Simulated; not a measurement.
TiSe: single point with PBEsol+U

TiSe:

```
Ti Se
1.0
     0.00000    3.10300    3.10300
     3.10300    0.00000    3.10300
     3.10300    3.10300    0.00000
Ti Se
1 1
Direct
  0.00000 0.00000 0.00000
  0.25000 0.25000 0.25000
```

The cell comes from a database or a generator and needn't be the stable form of this composition.

```
Program             : unnamed code
Task                : single point
Functional          : PBEsol
Potentials or basis : all-electron LAPW, scalar-relativistic
Cutoff              : 236 eV (chosen from the basis error)
Basis error allowed : 0.001 eV/atom
k mesh              : 5 × 5 × 5
Occupations         : gaussian, width 0.05 eV
Spin                : collinear spin, ferromagnetic start
Starting moments    : [3.0, 0.0] μB
Fixed moment        : 3 μB
Hubbard terms       : Ti d U = 2 eV
```

The pressure is -3.1 GPa, the absolute moment is 3.00 μB per cell and the site moments are Ti +2.02; Se +0.30 μB.

Wall time 18 s on 1 thread of Arm Neoverse V1, with other jobs on the host, peak memory 0.31 GiB.

Caveat: U is the effective U less J, on atomic orbitals that reach past the spheres; the total moment is fixed, so each spin has its own Fermi level. The state reached can hang on the start; a lower one may exist.
